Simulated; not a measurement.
All numbers below come from DFT PBE, scalar-relativistic, plane waves, PAW. Settings: cutoff 420 eV, Γ-centred meshes spaced at most about 0.3 Å⁻¹, and about 0.25 Å⁻¹ or finer for metals (2π included), Gaussian smearing. No spin polarisation.

All energies are static (0 K, no zero-point motion).

Compare these two cells of SiGe₃Ru, each relaxed at this level.

A.

```
Si Ge Ru
1.0
     4.76146    0.00000    0.00000
     0.00000    4.76146    0.00000
     0.00000    0.00000    4.76146
Si Ge Ru
1 3 1
Direct
  0.50000 0.50000 0.50000
  0.50000 0.00000 0.00000
  0.00000 0.50000 0.00000
  0.00000 0.00000 0.50000
  0.00000 0.00000 0.00000
```

B.

```
Si Ge Ru
1.0
     3.98009    0.00000    0.00000
    -1.99004    3.44686    0.00000
     0.00000    0.00000    7.76959
Si Ge Ru
1 3 1
Direct
  0.66667 0.33333 0.00000
  0.33333 0.66667 0.18240
  0.33333 0.66667 0.81760
  0.66667 0.33333 0.50000
  0.33333 0.66667 0.50000
```

Question: Which form is favoured at zero pressure, and by what margin per atom?

Answer: B is lower, by 290 meV/atom. A has the antiperovskite type, space group Pm-3m (No. 221), 21.6 Å³/atom and no gap on its mesh; B has space group P-6m2 (No. 187), 21.3 Å³/atom and no gap. Counting Ge or Si atoms around Ru (for each partner element, those within 1.25 times its shortest distance or 1.15 times the sum of covalent radii, where it is the nearest in units of that sum or under 1.3), A has Ru 6 and B has Ru 5. Even the lower one lies +0.27 eV/atom against the reference forms of the elements (uncorrected), so neither is stable at this level. In A, around Si lie 12 Ge at 3.37 Å (long against covalent radii, as for large ions); Ge has 2 Ru at 2.38 Å, 4 Si at 3.37 Å and 8 Ge at 3.37 Å; around Ru lie 6 Ge at 2.38 Å. In B, around Si lie 6 Ge at 2.70 Å; around Ge on a site of symmetry 3m lie 1 Ru at 2.47 Å, 3 Si at 2.70 Å and 1 Ge at 2.83 Å; Ru has 3 Ge at 2.30 Å and 2 Ge at 2.47 Å; 1 more site not described. Both come from invented guesses. The lowest form computed isn't among them: it has space group P-6c2 (No. 188), 17.5 Å³/atom and lies 86 meV/atom below the best shown.

Cells relaxed within their symmetry can be saddle points. Some types were kept out of the candidates beforehand, so the set may lack a known form.
